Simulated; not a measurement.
LiAlO$_{2}$ (R-3m): G0W0 and the starting functional

```
CELL_PARAMETERS angstrom
1.35100 0.78000 4.56767
-1.35100 0.78000 4.56767
0.00000 -1.56000 4.56767
ATOMIC_POSITIONS crystal
Al 0.00000 0.00000 0.00000
Li 0.50000 0.50000 0.50000
O 0.25000 0.25000 0.25000
O 0.75000 0.75000 0.75000
```

Held fixed:

```json
{"datasets": "hand-made PAW set at its accurate level", "k mesh": "4×4×4", "empty bands": "186", "response cutoff": "200 eV", "frequencies": "contour deformation", "q → 0 term": "analytic weight of Carrier, Rohra and Görling", "band sums": "cut at the band count"}
```

The gap is read direct at Γ, linearised, between the Kohn-Sham band edges among the points solved. Wave cutoffs: 1050, 1050 eV in the order of the table.

| orbitals | KS gap (eV) | G0W0 gap (eV) |
| --- | --- | --- |
| PBE | 6.71 | 9.65 |
| r²SCAN | 7.66 | ? |

(1) Fill in the row for r²SCAN.

## Answers

(1) G0W0 gap 10.11 eV.

The cell is a model at fixed atoms and needn't be the relaxed known crystal. The PAW or pseudopotential files were made with PBE. The mesh is coarse, so these are values at the stated settings, not converged ones. Band sums or response are cut, so the gap isn't at its basis limit. The gap is read on the mesh, and the crystal's band edges can lie off it. With r²SCAN or HSE06 the Kohn-Sham levels are generalised ones.
